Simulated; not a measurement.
A plane-wave DFT run (scalar-relativistic PAW potentials unless the input names others): input and command.

```yaml
crystal:
  lattice:
    - [1.9450053265, 1.1229493488, 8.1862260369]
    - [-1.9450053265, 1.1229493488, 8.1862260369]
    - [0.0, -2.2458986977, 8.1862260369]
  atoms:
    - { symbol: "Y", position: [0.0, 0.0, 0.0] }
    - { symbol: Cu, position: [0.5, 0.5, 0.5] }
    - { symbol: As, position: [0.4079497027, 0.4079497027, 0.4079497027] }
    - { symbol: As, position: [0.5920502973, 0.5920502973, 0.5920502973] }
basis:
  ecutwfc: 420
kpoints:
  mp_grid: { grid: [1, 1, 1] }
hamiltonian:
  xc: pbe
scf:
  occupations: { method: gaussian, width: 0.1 }
  max_iter: 75
output:
  forces: true
  eigenvalues: true
  stress: true
```

```bash
dft run input.yaml --threads 1 --pin off --max-ram 2560MiB --backend cpu --events-out ev --progress --plain --runs-dir out
```

Abridged log:
```
Basis set: ecut = 420 eV, 2115 PW (Γ), FFT grids on a1−a3, a2−a3, a3, exchange–correlation on 54×54×120 points (8 copies of the dense FFT grid, shifted against one another)
Bands: 36, of which v1, the nominal top of the filled ones, is band 30 counted from 1 (29 counted from 0)
Symmetry: 12 space group operations
k-points: 1
SCF iter   1: F=—  HF=-20180.780747 eV  |F-HF|=—  |Δ(HF+E_count)|=         —  Δρ=5.10e-2  dr2=8.52e0  ethr=1.77e-3  ⟨swp⟩=9.0  Hψ=148  notcnv=0
SCF iter   2: F=—  HF=-20180.054793 eV  |F-HF|=—  |Δ(HF+E_count)|=   7.26e-1  Δρ=3.51e-2  dr2=1.83e0  ethr=1.77e-3  ⟨swp⟩=3.0  Hψ=68  notcnv=0
SCF iter   3: F=—  HF=-20179.903394 eV  |F-HF|=—  |Δ(HF+E_count)|=   1.51e-1  Δρ=3.01e-2  dr2=1.01e0  ethr=1.77e-3  ⟨swp⟩=4.0  Hψ=73  notcnv=0
SCF iter   4: F=—  HF=-20180.071655 eV  |F-HF|=—  |Δ(HF+E_count)|=   1.68e-1  Δρ=4.68e-2  dr2=1.77e0  ethr=1.68e-3  ⟨swp⟩=2.0  Hψ=80  notcnv=0
SCF iter   5: F=—  HF=-20179.840587 eV  |F-HF|=—  |Δ(HF+E_count)|=   2.31e-1  Δρ=7.59e-3  dr2=1.13e-1  ethr=1.68e-3  ⟨swp⟩=3.0  Hψ=60  notcnv=0
SCF iter   6: F=—  HF=-20179.846223 eV  |F-HF|=—  |Δ(HF+E_count)|=   5.64e-3  Δρ=3.14e-3  dr2=2.05e-2  ethr=1.89e-4  ⟨swp⟩=2.0  Hψ=37  notcnv=0
SCF iter   7: F=—  HF=-20179.848705 eV  |F-HF|=—  |Δ(HF+E_count)|=   2.48e-3  Δρ=1.80e-3  dr2=5.33e-3  ethr=3.42e-5  ⟨swp⟩=2.0  Hψ=37  notcnv=0
SCF iter   8: F=—  HF=-20179.848923 eV  |F-HF|=—  |Δ(HF+E_count)|=   2.18e-4  Δρ=1.06e-3  dr2=2.02e-3  ethr=8.88e-6  ⟨swp⟩=1.0  Hψ=36  notcnv=0
SCF iter   9: F=—  HF=-20179.848833 eV  |F-HF|=—  |Δ(HF+E_count)|=   8.99e-5  Δρ=5.12e-4  dr2=6.84e-4  ethr=3.36e-6  ⟨swp⟩=1.0  Hψ=36  notcnv=0
SCF iter  10: F=—  HF=-20179.848732 eV  |F-HF|=—  |Δ(HF+E_count)|=   1.01e-4  Δρ=1.91e-4  dr2=1.17e-4  ethr=1.14e-6  ⟨swp⟩=2.0  Hψ=41  notcnv=0
SCF iter  11: F=—  HF=-20179.848681 eV  |F-HF|=—  |Δ(HF+E_count)|=   5.04e-5  Δρ=1.07e-4  dr2=3.50e-5  ethr=1.94e-7  ⟨swp⟩=2.0  Hψ=41  notcnv=0
SCF iter  12: F=—  HF=-20179.848667 eV  |F-HF|=—  |Δ(HF+E_count)|=   1.45e-5  Δρ=6.13e-5  dr2=6.59e-6  ethr=5.83e-8  ⟨swp⟩=2.0  Hψ=48  notcnv=0
SCF iter  13: F=—  HF=-20179.848668 eV  |F-HF|=—  |Δ(HF+E_count)|=   6.18e-7  Δρ=4.15e-5  dr2=2.21e-6  ethr=1.10e-8  ⟨swp⟩=2.0  Hψ=63  notcnv=0
SCF iter  14: F=—  HF=-20179.848667 eV  |F-HF|=—  |Δ(HF+E_count)|=   9.48e-8  Δρ=1.33e-5  dr2=1.31e-7  ethr=3.68e-9  ⟨swp⟩=2.0  Hψ=41  notcnv=0
SCF iter  15: F=-20179.848667 eV  HF=-20179.848667 eV  |F-HF|=7.61e-9  |Δ(HF+E_count)|=   3.30e-8  Δρ=3.26e-6  dr2=9.10e-9  ethr=1.67e-10  ⟨swp⟩=4.0  Hψ=112  notcnv=0
SCF 1 converged in 15 iterations: F = -20179.848667 eV  dr2 = 9.10e-9
SCF converged after 15 iterations
Free energy (F): -20179.848667 eV
Harris-Foulkes:  -20179.848667 eV  (|F-HF|=7.61e-9)
Internal energy: -20179.700062 eV  (E = F + TS)
E sigma→0 (E₀):  -20179.774365 eV
Entropy (-TS):   -0.148605 eV (-37.151 meV/atom)
Fermi energy:    8.423511 eV
--- Forces (eV/Å), atoms counted from 1 ---
  atom   1  Y      0.00000000     0.00000000     0.00000000
  atom   2  Cu     0.00000000     0.00000000     0.00000000
  atom   3  As     0.00000000     0.00000000    -2.71212915
  atom   4  As     0.00000000     0.00000000     2.71212915
--- Stress (GPa, compression-positive) ---
       13.544267       0.000000       0.000000
        0.000000      13.544267       0.000000
        0.000000       0.000000       0.152114
  P = ⅓ Tr σ = 9.0802 GPa (90.802 kbar)
```

Task: What should be changed?

Result: The fault is one k-point for a small cell (kpoints.mp_grid.grid: [12, 12, 12] → [1, 1, 1], the first being the value of the sound run). Setting it back cures it. The run converged all the same, with an energy at zero smearing 1.7 eV/atom above the reference's, pressure 9.08 GPa, largest force 2.712 eV/Å, no gap on the mesh, so convergence alone doesn't show that an input is right. A reference run on usual settings, whose relaxation ended at this geometry, converged, and the end of its own relaxation has pressure 0.00 GPa, largest force 0.000 eV/Å, no gap on the mesh.

It took 1.6 s on 1 thread of Arm Neoverse V1 (shared host), peak memory 0.32 GiB.